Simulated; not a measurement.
**Structure search for TiNb2Te4**

These are results of an electronic-structure code, DFT PBE, scalar-relativistic, plane waves, PAW, not measurements. Settings: cutoff 420 eV, Γ-centred meshes spaced at most about 0.3 Å⁻¹, and about 0.25 Å⁻¹ or finer for metals (2π included), Gaussian smearing. Spin is collinear in cells that carry moments; the others ran without spin or lost their moments.

The zero of energy is the elements' standard structures at the same level; no fitted shifts are applied.

All energies are static (0 K, no zero-point motion). Only the structures computed here compete, so a lower one can exist. For metals, differences of a few meV/atom aren't resolved. No dispersion correction is applied, so the spacing and binding between layers, chains or molecules are poorly described (P-3m1, P3m1), and this can change margins and order among such cells. These runs have no spin–orbit coupling, which can matter for Te. The reference form of Te is held partly by dispersion forces, which this level lacks. Another magnetic order may lie lower.

Invented guesses were relaxed alike, and ends that match in structure, energy and magnetic state were merged. ΔE counts from the first row. Coordination counts Te atoms around Nb and Ti (those within 1.25 times the shortest such distance or 1.15 times the sum of covalent radii). The ends were matched against large subsets of the Crystallography Open Database and the Materials Project, so a missing match doesn't prove that a structure is unreported.

| # | reached from | type and space group | atoms | Å³/atom | coordination | ΔE (meV/atom) | gap on mesh (eV) | moments | in databases |
| --- | --- | --- | --- | --- | --- | --- | --- | --- | --- |
| 1 | a cell proposed by chemical analogy | C2/m (No. 12) | 7 | 24.5 | Ti 6, Nb 6 | 0 | 0.00 | parallel, 0.7 μB | no match |
| 2 | a cell proposed by chemical analogy | P-3m1 (No. 164) | 7 | 25.7 | Ti 6, Nb 6 | 8 | 0.00 | none | no match |
| 3 | NaNb2S4 type (P3m1) | P3m1 (No. 156) | 7 | 26.6 | Ti 6, Nb 6 | 77 | 0.00 | none | no match |

The lowest: Space group C2/m (No. 12), monoclinic, a = 14.662 Å, b = 3.757 Å, c = 6.624 Å, β = 110.0°. Nb has 6 Te at 2.78–2.93 Å, 2 Nb at 3.09 Å and 1 Ti at 3.42 Å; Ti has 6 Te at 2.73–2.82 Å and 2 Nb at 3.42 Å; around Te on its first site lie 3 Nb at 2.78–2.85 Å and 2 Ti at 2.82 Å; around Te on its second site lie 1 Ti at 2.73 Å and 3 Nb at 2.87–2.93 Å. Its energy over the elements is −0.48 eV/atom. A negative formation energy is needed for stability but isn't enough: competing phases decide. An observed structure of this formula, if there is one, may be missing.

```cif
data_structure
_symmetry_space_group_name_H-M 'P 1'
_symmetry_Int_Tables_number 1
_cell_length_a 7.5681
_cell_length_b 7.5681
_cell_length_c 6.6242
_cell_angle_alpha 109.358
_cell_angle_beta 109.358
_cell_angle_gamma 28.747
_cell_volume 171.46
loop_
_atom_site_label
_atom_site_type_symbol
_atom_site_fract_x
_atom_site_fract_y
_atom_site_fract_z
_atom_site_occupancy
Nb1 Nb 0.24099 0.24099 0.30936 1
Nb2 Nb 0.75901 0.75901 0.69064 1
Ti1 Ti 0.00000 0.00000 0.00000 1
Te1 Te 0.40387 0.40387 0.68039 1
Te2 Te 0.59613 0.59613 0.31961 1
Te3 Te 0.85116 0.85116 0.15923 1
Te4 Te 0.14884 0.14884 0.84077 1
```

The second: Space group P-3m1 (No. 164), trigonal, a = 3.657 Å, c = 15.534 Å. Ti has 6 Te at 2.78 Å; Nb has 6 Te at 2.81–2.82 Å; around Te on its first site lie 3 Nb at 2.81 Å; Te on its second site is surrounded by 3 Ti at 2.78 Å and 3 Nb at 2.82 Å. Counting Te atoms around Nb and Ti, the first and the second both have Ti 6, Nb 6. Cells relaxed within their symmetry can be saddle points. Some types were kept out of the candidates beforehand, so the set may lack a known form.
